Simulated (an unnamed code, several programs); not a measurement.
An ordered 4-atom cell of AgTlS₂ on the zincblende lattice (R3m), relaxed with PBE in the unnamed code (plane waves, PAW): space group R3m (No. 160), trigonal; a = 4.236 Å, c = 20.552 Å in the conventional setting, 26.62 Å³ an atom. Ag is surrounded by 4 S at 2.51–2.63 Å; Tl is surrounded by 4 S at 2.52–2.69 Å; S is surrounded by 3 Ag at 2.51 Å and 1 Tl at 2.52 Å; S is surrounded by 1 Ag at 2.63 Å and 3 Tl at 2.69 Å. The cell was then scaled with its shape and fractional coordinates held, which makes it stiffer than a relaxed compression. Spin-unpolarised throughout. Whether this structure exists isn't addressed.

```csv
V (Å³/atom),E (meV/atom)
25.023,16.07
25.822,3.79
26.620,0.00
28.218,12.50
```

(1) Pass a cubic E = c₀ + c₁u + c₂u² + c₃u³, with u = V − 26.421 Å³, through these points.

(2) Where is the minimum, and what bulk modulus follows?

(3) Predict the energy and the pressure at the withheld volume, 27.419 Å³.

Answers

(1) c₀ = 0.23, c₁ = -2.283, c₂ = 5.860, c₃ = -0.4391 (meV and Å³).

(2) dE/du = 0 at u = +0.199, so V₀ = 26.62 Å³. B = V₀ d²E/dV² = 26.62 × (2c₂ + 6c₃u) = 26.62 × 11.196 = 298 meV/Å³, and 1 meV/Å³ is 0.16022 GPa: 48 GPa. A third-order Birch-Murnaghan fit to all five points gives 26.62 Å³ and 47 GPa.

(3) With u = +0.998: E ≈ 3.35 meV and P = −dE/dV ≈ -1.30 GPa. The run gives 3.30 meV and, from its stress, -1.29 GPa.

Run times: 5 of the runs behind this (PBE single point; inputs of 4 atoms) took 3.1 to 3.8 s of wall time each (median 3.3 s), on 2 threads of Arm Neoverse V2. Launch command: `dft run input.yaml --threads 2 --pin off --max-ram 2764MiB --backend cpu --events-out ev --progress --plain --runs-dir out`. The hosts were shared with other jobs. The unnamed code was a development build.
